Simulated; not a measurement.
input.yaml

```yaml
crystal:
  lattice:
    - [-2.0985562613, 2.0985562613, 2.0985562613]
    - [2.0985562613, -2.0985562613, 2.0985562613]
    - [2.0985562613, 2.0985562613, -2.0985562613]
  atoms:
    - { symbol: Na, position: [0.0, 0.0, 0.0] }
hamiltonian:
  xc: pbe
  pseudopotentials:
    kind: paw
    paw:
      Na: "pseudopotentials/Na.paw"
basis:
  ecutwfc: 420
  fft_grid_basis: typed
kpoints:
  mp_grid: { grid: [11, 11, 11], shift: [0, 0, 0] }
magnetization:
  spin_polarized: false
scf:
  occupations: { method: methfessel_paxton, width: 0.2 }
  lower_state_search: "off"
output:
  stress: true
```

and its output:

```
Engine: dft, x86_64-unknown-linux-gnu
Pseudopotentials: kind: paw
Pseudopotential: Na, paw, valence charge 9, recommended cutoff 420 eV (normal) 
Functional definition: PBE
  parameter kappa = 0.804
  parameter beta = 0.06672455060314922
  exchange = pbe_x(kappa = kappa, mu = beta*pi^2/3)
  correlation = pbe_c(beta = beta)
Crystal: 1 atoms, lattice volume = 36.968 Å³
Basis set: ecut = 420 eV, 683 PW (Γ)
Bands: 9, of which v1, the nominal top of the filled ones, is band 5 counted from 1 (4 counted from 0)
Symmetry: 48 space group operations
Space group: Im-3m (ITA 229), of the structure as read, at distance tolerance 3.3e-5 Å
k-points: 56 of 1331
Non-local potential: Na, projectors of the file, l = 0: 3, l = 1: 2, l = 2: 1
PAW form: soft (Blöchl's): semilocal exchange-correlation on the pseudo side does not see the compensation charge
PAW one-centre angular grid: Na, 110 points (default); XC on 64 Gauss nodes
Initial density: superposition of atomic densities (neutral atoms: chi_scale 0, normalization atom), corrected by the library's trained network
Initial wavefunctions: pseudopotential atomic-orbital guess
Functional: x = pbe(κ = 0.804, μ = 0.2195149727645171), c = pbe(β = 0.06672455060314922)
SCF iter   1: F=—  HF=-1486.418793 eV  |F-HF|=—  |Δ(HF+E_count)|=         —  Δρ=4.71e-4  dr2=4.10e-5  ethr=1.77e-3  ⟨swp⟩=4.9  Hψ=3018  notcnv=0
SCF iter   2: F=—  HF=-1486.418680 eV  |F-HF|=—  |Δ(HF+E_count)|=   1.13e-4  S|Δr|=    0.00e0  Δρ=1.52e-4  dr2=4.45e-6  ethr=4.55e-7  ⟨swp⟩=2.2  Hψ=1224  notcnv=0
SCF iter   3: F=—  HF=-1486.418696 eV  |F-HF|=—  |Δ(HF+E_count)|=   1.62e-5  S|Δr|=    0.00e0  Δρ=5.23e-5  dr2=6.97e-7  ethr=4.95e-8  ⟨swp⟩=2.0  Hψ=683  notcnv=0
SCF iter   4: F=-1486.418700 eV  HF=-1486.418701 eV  |F-HF|=7.23e-8  |Δ(HF+E_count)|=   4.51e-6  S|Δr|=    0.00e0  Δρ=1.84e-5  dr2=4.84e-8  ethr=1.11e-9  ⟨swp⟩=2.5  Hψ=1758  notcnv=0
SCF 1 converged in 4 iterations: F = -1486.418700 eV  dr2 = 4.84e-8
SCF converged after 4 iterations
Stability not checked: this state was not tested for a lower state beside it, because cold or Methfessel-Paxton smearing, or corrected tetrahedra, fill the levels in a way that the test cannot read (fill_not_monotonic; see scf.lower_state_search)
Free energy (F): -1486.418700 eV
Harris-Foulkes:  -1486.418701 eV  (|F-HF|=7.23e-8)
Internal energy: -1486.419857 eV  (E = F + TS)
E sigma→0 (E₀):  -1486.418990 eV
Entropy (-TS):   0.001157 eV (1.157 meV/atom)
Fermi energy:    1.793465 eV
--- Per-component energies (eV) ---
  E_band       = -241.004157
  E_kinetic    = 120.162905
  E_local      = -1441.943282  (includes V_loc(G=0)·N_el)
  E_nonlocal   = 115.110529
  E_hartree    = 527.437180
  E_xc         = -38.355372
  E_vxc        = -49.281501  (∫ρ·V_xc dr)
  E_paw        = -263.163023  (= ΣΔE_a)
  E_vpaw       = -39.919256  (= ΣTr[D̂ρ^β])
  E_aug_tail   = -0.000032  (compensation charges beyond the density's cutoff)
  E_ewald      = -505.668762
  E_smearing   = 0.001157  (= −TS)
  E_closure    = -0.000000  (closes the sum)
  Σ components = -1486.418700   (vs F -1486.418700, Δ=0.00e0)
--- Stress (GPa, compression-positive) ---
       -0.016307       0.000000      -0.000000
        0.000000      -0.016307      -0.000000
        0.000000       0.000000      -0.016307
  P = ⅓ Tr σ = -0.0163 GPa (-0.163 kbar)
```

Launched by

```sh
dft run input.yaml --threads 1 --pin off --max-ram 3584MiB --backend cpu --events-out ev --progress --plain --runs-dir out
```

On 1 thread of Intel(R) Xeon(R) Platinum 8259CL CPU @ 2.50GHz (Skylake/Cascade Lake) (shared host) this took about 0.92 s of wall time and 0.91 s of CPU time.
